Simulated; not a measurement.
Equation of state of vanadium, omega (AlB2-type)

Theory: DFT, revPBE, plane waves (420 eV) with PAW, scalar-relativistic. (PAW data from PBE, frozen cores regenerated.)

The cell is scaled uniformly from the relaxed one, with fractional coordinates and shape fixed. Energies are extrapolated to zero smearing, pressures are those at the given smearing. Magnetic state: spin not included.

```tsv
V (Å³/atom)	E − E₀ (meV/atom)	P (GPa)
12.252	122.5	27.05
12.809	49.4	16.14
13.366	10.6	7.20
13.923	0.1	-0.14
14.480	12.6	-6.18
15.037	44.1	-11.14
15.594	91.3	-15.20
```

Question: Fit a third-order Birch-Murnaghan equation.

Answer: V₀ = 13.88 Å³/atom, B₀ = 168 GPa, B₀′ = 3.9.

Timing: 7 timed runs behind this (revPBE equation of state; inputs of 3 atoms) took 2.1 to 4.5 s of wall time each (median 3.3 s), on 2 threads (processor not recorded). The program was a development build.
